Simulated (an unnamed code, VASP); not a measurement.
**Mg2Ge in VASP and in the unnamed code**

The input INCAR:

```
SYSTEM = Mg2Ge
PREC = Accurate ; ENCUT = 600
EDIFF = 1E-7 ; ISMEAR = 1
SIGMA = 0.0105 ; LREAL = .FALSE.
LASPH = .TRUE. ; NELM = 60
ALGO = Fast ; ISIF = 3
LWAVE = .FALSE. ; LCHARG = .FALSE.
GGA = PE ; IBRION = 2
NSW = 60 ; EDIFFG = -0.01
ISYM = 0
```

Contents of KPOINTS:

```
Automatic mesh
0
G
  5 5 5
  0 0 0
```

The input POSCAR:

```
Mg2Ge
1.0
    0.0000000000      3.2779900000      3.2779900000
    3.2779900000      0.0000000000      3.2779900000
    3.2779900000      3.2779900000      0.0000000000
Mg Ge
2 1
Direct
    0.2500000000      0.2500000000      0.2500000000
    0.7500000000      0.7500000000      0.7500000000
    0.0000000000      0.0000000000      0.0000000000
```

Input for the unnamed code:

```yaml
crystal:
  lattice:
    - [0.0, 3.27799, 3.27799]
    - [3.27799, 0.0, 3.27799]
    - [3.27799, 3.27799, 0.0]
  atoms:
    - { symbol: Mg, position: [0.25, 0.25, 0.25] }
    - { symbol: Mg, position: [0.75, 0.75, 0.75] }
    - { symbol: Ge, position: [0.0, 0.0, 0.0] }
  symmetry: { detect: false }
kpoints:
  mp_grid: { grid: [5, 5, 5], shift: [0, 0, 0] }
magnetization:
  spin_polarized: false
scf:
  occupations: { method: cold, width: 0.0105 }
  mixing: { preconditioner: resta }
hamiltonian:
  pseudopotentials: { kind: paw }
  xc: pbe
basis:
  ecutwfc: 420
output:
  forces: true
  stress: true
  eigenvalues: true
  write_density: true
  write_potential: true
  elf: true
  volumetric_format: npy
relax:
  max_steps: 40
  cell: {}
```

The cell was built by a generator and needn't be a form met in nature.

Alike in both runs: task relaxation of cell and atoms; functional PBE; k mesh 5 × 5 × 5; no spin polarisation.

|  | VASP | unnamed code |
| --- | --- | --- |
| version | VASP 6.6.1 | unnamed code |
| potentials or method | VASP PAW PBE potentials, release 64 (Mg, Ge_d) | PAW plane waves |
| plane-wave cutoff (eV) | 600 | 420 |
| occupations | methfessel-paxton of order 1, width 0.0105 eV | cold, width 0.0105 eV |
| valence electrons in the cell | 18 | 34 |

```tsv
	VASP	unnamed code	unnamed code less VASP
gap on the k mesh at the Fermi level, each at its own relaxed structure (eV)	0.40	0.41	+0.004
relaxed volume (Å³/atom)	21.95	22.01	+0.062
relaxed cell length with the largest relative difference (Å)	4.533	4.537	+0.0044
energy change over the relaxation (meV/atom)	-15	-14	+1.0
```

The two sets of potentials don't hold the same shells in valence. The unnamed code warned: «displaced_walk_ended_near_start_symmetry».

Caveats: an odd mesh through Γ misses points on the zone boundary, where band edges often lie. PBE gaps usually lie below the measured ones, often by a third to a half.

Cost of the runs:

- unnamed code: 48 s of wall time on 1 thread of an Arm Neoverse V2, started by `dft run input.yaml --threads 1 --pin off --max-ram 2560MiB --backend cpu --events-out ev --progress --plain --runs-dir out`.

Each run was timed once on a shared host, so it is rough. The unnamed code's time covers its whole relaxation, of 5 steps. The unnamed code was a development build. These times show the scale of the cost.
